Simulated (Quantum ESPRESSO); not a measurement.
**CuO under changes of volume**

One of the cells (12.605 Å³/atom); the others are scaled copies at fixed shape and fractional positions:

```
Cu O
1.0
     0.00000    2.32725    2.32725
     2.32725    0.00000    2.32725
     2.32725    2.32725    0.00000
Cu O
1 1
Direct
  0.00000 0.00000 0.00000
  0.25000 0.25000 0.25000
```

Measurements of this composition are mostly on another form, of space group No. 15.

```yaml
Program: Quantum ESPRESSO 7.5
Functional: LDA
Potentials_or_basis: GBRV 1.5 LDA
Cutoff: 762 eV
Density_cutoff: 6095 eV
k_mesh: 10 × 10 × 10
Occupations: fermi-dirac, width 0.05 eV
Spin: no spin polarisation
```

```tsv
volume (Å³/atom)	energy over the lowest point (meV/atom)	pressure (GPa)
11.848	0.00	-14.8
12.100	24.44	-17.0
12.353	51.96	-18.7
12.605	82.19	-20.4
12.857	114.74	-21.7
13.109	149.33	-22.9
13.361	?	?
```

What does the run at 13.361 Å³/atom give?

Energy over the lowest point 185.64 meV/atom; pressure -23.9 GPa.

Worked out: A Birch-Murnaghan fit of order 3 (a polynomial in V^(-2/3)) to the other rows has no minimum within the range. It gives 185.74 meV/atom at 13.361 Å³/atom, against the run's 185.64, and -dE/dV = -23.7 GPa, against -23.9.

Energies are extrapolated to zero smearing.

Caveats: an odd number of electrons without spin polarisation forces a metal; a magnetic or distorted state may lie lower; the run has no spin polarisation.

Run times: 7 timed runs behind this (LDA single point; inputs of 2 atoms) took 27 to 43 s of wall time each (median 36 s), on one thread of Arm Neoverse V1. Launch command: `OMP_NUM_THREADS=1 pw.x -in pw.in > pw.out`. The hosts were shared, so the times are rough.
